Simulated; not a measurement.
input.yaml

```yaml
crystal:
  lattice:
    - [0.0, 2.1237353023, 2.1237353023]
    - [2.1237353023, 0.0, 2.1237353023]
    - [2.1237353023, 2.1237353023, 0.0]
  atoms:
    - { symbol: Ta, position: [0.0, 0.0, 0.0] }
hamiltonian:
  xc: rpbe
  pseudopotentials:
    kind: paw
    paw:
      Ta: "pseudopotentials/Ta.paw"
basis:
  ecutwfc: 420
  fft_grid_basis: typed
kpoints:
  mp_grid: { grid: [21, 21, 21], shift: [0, 0, 0] }
magnetization:
  spin_polarized: false
scf:
  occupations: { method: fermi_dirac, width: 0.1 }
```

Output

```
Engine: dft, aarch64-unknown-linux-gnu
Pseudopotentials: kind: paw
Pseudopotential: Ta, paw, valence charge 13, recommended cutoff 420 eV (normal) 
Functional definition: RPBE
  parameter kappa = 0.804
  parameter beta = 0.06672455060314922
  exchange = rpbe_x(kappa = kappa, mu = beta*pi^2/3)
  correlation = pbe_c(beta = beta)
Crystal: 1 atoms, lattice volume = 19.157 Å³
Basis set: ecut = 420 eV, 339 PW (Γ)
Bands: 11, of which v1, the nominal top of the filled ones, is band 7 counted from 1 (6 counted from 0)
Symmetry: 48 space group operations
Space group: Fm-3m (ITA 225), of the structure as read, at distance tolerance 2.7e-5 Å
k-points: 286 of 9261
Non-local potential: Ta, projectors of the file, l = 0: 3, l = 1: 2, l = 2: 2, l = 3: 1
PAW form: soft (Blöchl's): semilocal exchange-correlation on the pseudo side does not see the compensation charge
PAW frozen core: Ta, regenerated for the run's functional, and the local potential with it (the file was generated under x = pbe(κ = 0.804, μ = 0.2195149727645171), c = pbe(β = 0.06672455060314922))
PAW one-centre angular grid: Ta, 590 points (default); XC on 64 Gauss nodes
Initial density: superposition of atomic densities (neutral atoms: chi_scale 0, normalization atom), corrected by the library's trained network
Initial wavefunctions: pseudopotential atomic-orbital guess
Functional: x = rpbe, c = pbe(β = 0.06672455060314922)
SCF iter   1: F=—  HF=-9944.598625 eV  |F-HF|=—  |Δ(HF+E_count)|=         —  Δρ=3.67e-3  dr2=1.20e-3  ethr=1.77e-3  ⟨swp⟩=5.1  Hψ=17665  notcnv=0
SCF iter   2: F=—  HF=-9944.599034 eV  |F-HF|=—  |Δ(HF+E_count)|=   4.09e-4  Δρ=2.02e-3  dr2=3.21e-4  ethr=9.19e-6  ⟨swp⟩=2.2  Hψ=6355  notcnv=0
SCF iter   3: F=—  HF=-9944.599254 eV  |F-HF|=—  |Δ(HF+E_count)|=   2.20e-4  Δρ=2.68e-4  dr2=7.48e-6  ethr=2.47e-6  ⟨swp⟩=2.0  Hψ=4516  notcnv=0
SCF iter   4: F=—  HF=-9944.599250 eV  |F-HF|=—  |Δ(HF+E_count)|=   4.51e-6  Δρ=9.37e-5  dr2=4.90e-7  ethr=5.75e-8  ⟨swp⟩=2.1  Hψ=4606  notcnv=0
iter 5 did not close the SCF: its close was put off for the readings that it lacked (scf_convergence_deferred on its scf_iter line)
SCF iter   5: F=-9944.599250 eV  HF=-9944.599250 eV  |F-HF|=7.81e-9  |Δ(HF+E_count)|=   1.74e-7  Δρ=2.66e-5  dr2=6.08e-8  ethr=3.77e-9  ⟨swp⟩=3.0  Hψ=4835  notcnv=0
SCF iter   6: F=-9944.599250 eV  HF=-9944.599250 eV  |F-HF|=7.29e-10  |Δ(HF+E_count)|=   4.65e-9  Δρ=6.38e-6  dr2=2.97e-9  ethr=4.68e-10  ⟨swp⟩=1.0  Hψ=7451  notcnv=0
SCF 1 converged in 6 iterations: F = -9944.599250 eV  dr2 = 2.97e-9
SCF converged after 6 iterations
Free energy (F): -9944.599250 eV
Harris-Foulkes:  -9944.599250 eV  (|F-HF|=7.29e-10)
Internal energy: -9944.558167 eV  (E = F + TS)
E sigma→0 (E₀):  -9944.578709 eV
Entropy (-TS):   -0.041083 eV (-41.083 meV/atom)
Fermi energy:    17.837466 eV
--- Per-component energies (eV) ---
  E_band       = -119.473691
  E_kinetic    = 364.302145
  E_local      = -581.479867  (includes V_loc(G=0)·N_el)
  E_nonlocal   = 13.069770
  E_hartree    = 199.644829
  E_xc         = -218.194931
  E_vxc        = -203.114716  (∫ρ·V_xc dr)
  E_paw        = -8408.450096  (= ΣΔE_a)
  E_vpaw       = -111.540896  (= ΣTr[D̂ρ^β])
  E_aug_tail   = 0.000159  (compensation charges beyond the density's cutoff)
  E_ewald      = -1313.422350
  E_core_change = -0.027827  (= ΣΔE_core)
  E_smearing   = -0.041083  (= −TS)
  E_closure    = 0.000000  (closes the sum)
  Σ components = -9944.599250   (vs F -9944.599250, Δ=0.00e0)
```

Run time: the run behind this took 1.8 s on 2 threads (processor not recorded). The program was a development build.
